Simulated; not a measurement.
Method: DFT PBE, scalar-relativistic, plane waves, PAW, and for the lanthanide a 4f-in-core norm-conserving potential. All cells share a 690 eV cutoff and Γ-centred k meshes spaced at most about 0.3 Å⁻¹ (about 0.25 or finer for metals, 2π included). No spin polarisation.

Each guess is relaxed in cell and atoms at zero pressure, on a coarse mesh first where it starts far from rest and then on a converged one. The steps can't lower the symmetry of the start, but it can rise. Energies are static (0 K, no zero-point motion).

Two unrelaxed guesses for TmIr2:

A.

```
CELL_PARAMETERS angstrom
0.00000 3.76232 3.76232
3.76232 0.00000 3.76232
3.76232 3.76232 0.00000
ATOMIC_POSITIONS crystal
Tm 0.25000 0.25000 0.25000
Tm 0.00000 0.00000 0.00000
Ir 0.62500 0.62500 0.62500
Ir 0.12500 0.62500 0.62500
Ir 0.62500 0.12500 0.62500
Ir 0.62500 0.62500 0.12500
```

B.

```
CELL_PARAMETERS angstrom
0.00000 2.97884 2.97884
2.97884 0.00000 2.97884
2.97884 2.97884 0.00000
ATOMIC_POSITIONS crystal
Tm 0.00000 0.00000 0.00000
Ir 0.75000 0.75000 0.75000
Ir 0.25000 0.25000 0.25000
```

Question: Where do they end, and which end is lower?

Answer: A ends lower, by 1.18 eV/atom. A: Fd-3m at 17.8 Å³/atom → Fd-3m (cubic Laves (C15) type) at 17.8 Å³/atom; B: Fm-3m at 17.6 Å³/atom → Fm-3m (fluorite type) at 20.5 Å³/atom. Counting all near atoms (those within 1.25 times the shortest distance at each site; a plus sign parts nearer from farther groups), the end of A has Tm 16, Ir 6+6 and the end of B has Tm 8, Ir 4+6. End of A. Conventional cell: a = 7.525 Å. Tm has 12 Ir at 3.12 Å and 4 Tm at 3.26 Å; Ir is surrounded by 6 Ir at 2.66 Å and 6 Tm at 3.12 Å. End of B. Conventional cell: a = 6.267 Å. Around Tm lie 8 Ir at 2.71 Å; Ir is surrounded by 4 Tm at 2.71 Å and 6 Ir at 3.13 Å.

Ends held by symmetry can be saddle points. These runs have no spin–orbit coupling, which can matter for Ir.

The lanthanide is trivalent by construction, without f bands, f moments or other valences.
